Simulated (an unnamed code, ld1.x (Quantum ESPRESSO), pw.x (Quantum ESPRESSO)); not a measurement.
**Equation-of-state test of one ultrasoft potential (carbon (C))**

* Element: C
* Generator: ld1.x (Quantum ESPRESSO) 7.5
* Type: ultrasoft
* Functional: LDA (PW92)
* Relativity: scalar-relativistic
* Frozen core: [He]
* Valence charge: 4
* Reference configuration: 2s2 2p1.5 (charge +0.5)
* Partial waves: 2s (bound): rcut 1.10, rcutus 1.45 bohr; 2s channel at 1.2 Ry: rcut 1.10, rcutus 1.45 bohr; 2p (bound): rcut 2.50, rcutus 3.25 bohr; 2p channel at 2.4 Ry: rcut 2.50, rcutus 3.25 bohr; 3d channel at 0.3 Ry: rcut 2.60, rcutus 3.20 bohr
* Local potential: all-electron potential smoothed inside 1.50 bohr (lloc = -1)
* Core correction: none
* Augmentation charge: PSQ, radius 1.05 bohr

Atomic tests: cutoffs needed: 10 Ry and 18 Ry (the cutoffs (Ry, on a coarse ladder) from which the occupation-weighted sum of valence levels, in a spherical-Bessel basis at the reference potential, stays within 10 and 1 mRy of its value at 400 Ry); ghost test: no extra level below or beside the all-electron valence levels (s, p, d, f tested) (spherical-Bessel basis up to 400 Ry, 20 bohr box); configuration tests: 1 of 9 tests not solved or not reliable.

Crystal test: fcc C in pw.x 7.5, no spin, 18³ k-points, Fermi–Dirac smearing 0.01 Ry, cutoffs 40/520 Ry. The lattice is a test structure that the element need not adopt, and mesh and smearing are coarse.

pw.x input:

```
&control
  calculation='scf', prefix='x', pseudo_dir='./', outdir='./tmp', tstress=.true., disk_io='low'
/
&system
  ibrav=0, nat=1, ntyp=1, ecutwfc=40, ecutrho=520, nbnd=9,
  occupations='smearing', smearing='fd', degauss=0.01
/
&electrons
  conv_thr=1e-09, mixing_beta=0.4, electron_maxstep=70
/
ATOMIC_SPECIES
C 1.0 C.UPF
CELL_PARAMETERS angstrom
  0.00000000 1.51973911 1.51973911
  1.51973911 0.00000000 1.51973911
  1.51973911 1.51973911 0.00000000
ATOMIC_POSITIONS crystal
C 0.0000 0.0000 0.0000
K_POINTS automatic
18 18 18 0 0 0
```

```bash
pw.x < C.scf.in > C.scf.out
```

Q: How does the run end?

A: Failed: no self-consistency to 1e-9 Ry within 70 iterations. The largest radius (3.25 bohr) exceeds half the bond length (2.03 bohr), so the spheres overlap, which is one possible source of error among others. Atomic configuration tests: 1 of 9 tests not solved or not reliable. The log shows:

```
     total energy              =     -11.00630907 Ry
     estimated scf accuracy    <       0.01617979 Ry
     iteration #  2     ecut=    40.00 Ry     beta= 0.40
     c_bands:  1 eigenvalues not converged
     total energy              =     -10.97880770 Ry
     estimated scf accuracy    <       0.16278360 Ry
     iteration #  3     ecut=    40.00 Ry     beta= 0.40
     c_bands:  2 eigenvalues not converged
     c_bands:  1 eigenvalues not converged
     [... 2 repeated lines left out ...]
     total energy              =     -10.99349337 Ry
     estimated scf accuracy    <       0.01611292 Ry
     iteration #  4     ecut=    40.00 Ry     beta= 0.40
     [... 3 repeated lines left out ...]
     negative rho (up, down):  2.009E-04 0.000E+00
     total energy              =     -10.97401064 Ry
     estimated scf accuracy    <       0.01015619 Ry
     [... 62 iterations left out ...]
     iteration # 67     ecut=    40.00 Ry     beta= 0.40
     [... 27 repeated lines left out ...]
     negative rho (up, down):  1.107E-02 0.000E+00
     total energy              =     -10.96986918 Ry
     estimated scf accuracy    <       0.07466387 Ry
     iteration # 68     ecut=    40.00 Ry     beta= 0.40
     [... 72 repeated lines left out ...]
     negative rho (up, down):  1.091E-02 0.000E+00
     total energy              =     -10.99380687 Ry
     estimated scf accuracy    <       0.01574618 Ry
     iteration # 69     ecut=    40.00 Ry     beta= 0.40
     [... 3 repeated lines left out ...]
     negative rho (up, down):  8.978E-03 0.000E+00
     total energy              =     -10.99069549 Ry
     estimated scf accuracy    <       0.01542253 Ry
     iteration # 70     ecut=    40.00 Ry     beta= 0.40
     [... 3 repeated lines left out ...]
     negative rho (up, down):  4.335E-06 0.000E+00
     total energy              =     -10.98482507 Ry
     estimated scf accuracy    <       0.01208453 Ry
     convergence NOT achieved after  70 iterations: stopping
```
